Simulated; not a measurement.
Relaxing CdC2

Method: DFT PBE, scalar-relativistic, plane waves, PAW. Cutoff 420 eV, Γ-centred k mesh, Gaussian smearing, collinear spin, first started from parallel moments.

CdC2 was placed on the beta-cristobalite structure type (Fd-3m, No. 227), with Cd in place of Si, C in place of O, at a guessed volume.

```yaml
crystal:
  lattice:
    - [0.00000, 3.74541, 3.74541]
    - [3.74541, 0.00000, 3.74541]
    - [3.74541, 3.74541, 0.00000]
  atoms:
    - { symbol: Cd, position: [0.50000, 0.50000, 0.50000] }
    - { symbol: Cd, position: [0.75000, 0.75000, 0.75000] }
    - { symbol: C, position: [0.62500, 0.62500, 0.62500] }
    - { symbol: C, position: [0.12500, 0.62500, 0.62500] }
    - { symbol: C, position: [0.62500, 0.62500, 0.12500] }
    - { symbol: C, position: [0.62500, 0.12500, 0.62500] }
```

Cell and atoms relax at zero pressure; the relaxation can't lower the symmetry of the start. After a coarse first stage the cell is made exact in the group found at 0.06 Å.

Energies over the elements count from the elements' standard structures at the same level, with no empirical corrections.

(1) Which crystal results?

(2) What are its volume, energy, gap and moment?

## Answers

(1) It keeps Fd-3m (No. 227). The result has the beta-cristobalite structure. Conventional cell: a = 9.879 Å. Around Cd lie 4 C at 2.14 Å; around C lie 2 Cd at 2.14 Å.

```xyz
6
Lattice="0.0000 4.9394 4.9394 4.9394 0.0000 4.9394 4.9394 4.9394 0.0000" Properties=species:S:1:pos:R:3 pbc="T T T"
Cd    4.9394    4.9394    4.9394
Cd    7.4092    7.4092    7.4092
C     6.1743    6.1743    6.1743
C     6.1743    3.7046    3.7046
C     3.7046    3.7046    6.1743
C     3.7046    6.1743    3.7046
```

(2) The volume per atom is 40.17 Å³ and the density is 1.88 g/cm³. The energy over the elements is 3.87 eV/atom. The gap on the 8×8×8 mesh is 0 eV (a metal). The net moment per atom is 0.67 μB and the largest site moment is 0.62 μB.

The final run used a 8×8×8 mesh on its 6-atom cell and 0.10 eV smearing. For metals, differences of a few meV/atom aren't resolved. Symmetry constrained the relaxation, so the result can be a saddle point. The steps took of the order of 3 core-minutes in all.